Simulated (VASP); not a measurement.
The system is Hf3SnS4.

```xyz
8
Lattice="-3.5987 3.5987 3.5987 3.5987 -3.5987 3.5987 3.5987 3.5987 -3.5987" Properties=species:S:1:pos:R:3 pbc="T T T"
Hf    0.0000    3.5987    0.0000
Hf    3.5987    0.0000    0.0000
Hf    0.0000    0.0000    3.5987
Sn    0.0000    0.0000    0.0000
S     1.3825    1.3825   -1.3825
S     1.3825   -1.3825    1.3825
S    -1.3825    1.3825    1.3825
S     2.2161    2.2161    2.2161
```

The cell was built by a generator and needn't be a form met in nature.

```yaml
Program: VASP 6.6.1
Task: relaxation of cell and atoms
Functional: PBE
Potentials_or_basis: VASP PAW PBE potentials, release 64 (Hf_pv, Sn_d, S)
Cutoff: 520 eV
k_mesh: 3 × 3 × 3
Occupations: gaussian, width 0.15 eV
Spin: no spin polarisation
```

At the start: pressure -7.6 GPa; volume 23.30 Å³/atom.

Question: How do energy, volume and symmetry change on relaxing?

Answer: Over 11 steps the energy falls by 653.2 meV/atom and the volume is 17.50 Å³/atom (-24.9 %); space group Im-3m (No. 229, to 0.05 Å).

The path:
```tsv
step	energy change (eV)	largest force (eV/Å)	pressure (GPa)	volume (Å³)
1	0.0000	1.8496	-7.58	186.42
2	-1.5349	2.7701	0.49	158.24
3	-1.7626	3.3937	8.61	143.39
4	-2.5655	2.9955	9.15	138.95
5	-3.9211	1.6218	16.52	126.15
6	-4.9054	0.8597	2.93	137.97
7	-5.0661	0.6470	-2.20	144.04
8	-5.0659	0.6670	-1.81	143.66
9	-5.1242	0.5338	-1.40	142.90
10	-5.2210	0.1291	-0.09	140.64
11	-5.2255	0.0103	0.38	140.01
```

Final structure:
```
CELL_PARAMETERS angstrom
-3.27116 3.27116 3.27116
3.27116 -3.27116 3.27116
3.27116 3.27116 -3.27116
ATOMIC_POSITIONS crystal
Hf 0.50000 0.00000 0.50000
Hf 0.00000 0.50000 0.50000
Hf 0.50000 0.50000 0.00000
Sn 0.00000 0.00000 0.00000
S 0.00000 0.00000 0.49962
S 0.00000 0.49962 0.00000
S 0.49962 0.00000 0.00000
S 0.50038 0.50038 0.50038
```

Caveat: the k mesh is coarse (spacing up to 0.41 Å⁻¹), so the values aren't converged; the volume moved by over 15 % at a fixed basis, so the end points are rough.

Cost: the PBE cell relaxation behind this (8 atoms in its input) needed 3.5 min of wall time on one MPI rank of Intel Xeon Platinum 8259CL (Skylake/Cascade Lake). Launch command: `mpirun -np 1 vasp_std > vasp.out`. The host was shared with other jobs, which can slow a run.
